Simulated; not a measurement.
## A sheet of Nb$_{2}$NF$_{2}$ under strain

A free-standing layer, 5 atoms in a cell of 2.951 × 2.951 Å at 120° (terminated MXene, hcp type), 5.62 Å between its outer nuclei, built from a prototype, its stability not tested in these runs. The program: PBE+D3(BJ), PAW, 420 eV, 15×15×1 mesh. It is strained by x per cent equally along both axes, atoms relaxed; y is the tensile stress along x per length. The small cell can't ripple, as a free sheet would under compression.

```tsv
x (%)	y (N/m)	vacuum level over E_F (eV)
-4.0	?	?
-2.0	-6.50	4.34
0.0	-0.01	4.35
2.0	5.81	4.39
4.0	10.60	4.47
7.0	15.71	4.70
```

Q: Fit y = c1 x + c2 x² to the other rows, give the stiffness, and predict the missing row.

A: Least squares on the rows shown. y = 3.0905 x − 0.11945 x². The stiffness C11 + C12 is 100 c1 = 309 N/m, and the parabola would peak at x = 13 %, far outside the rows, so that is no strength. At x = -4.0 the fit asked for gives -14.27 N/m. The run gave -14.35 N/m, so the fit is 0.08 N/m too high, within the rms miss on the fitted rows (0.11 N/m). The form still works here, 22 % of the fitted range beyond its end.

In the withheld run the vacuum level lies 4.38 eV over E_F. Spin polarisation was left out, and a magnetic state may lie lower.

Wall times with 5 atoms in the input, where recorded: PBE+D3(BJ) relaxation (5 runs), 40 to 62 s each; PBE+D3(BJ) cell relaxation, 50 s. They ran on one thread (processor not recorded). Each time covers all that its run computed. The program was a development build.
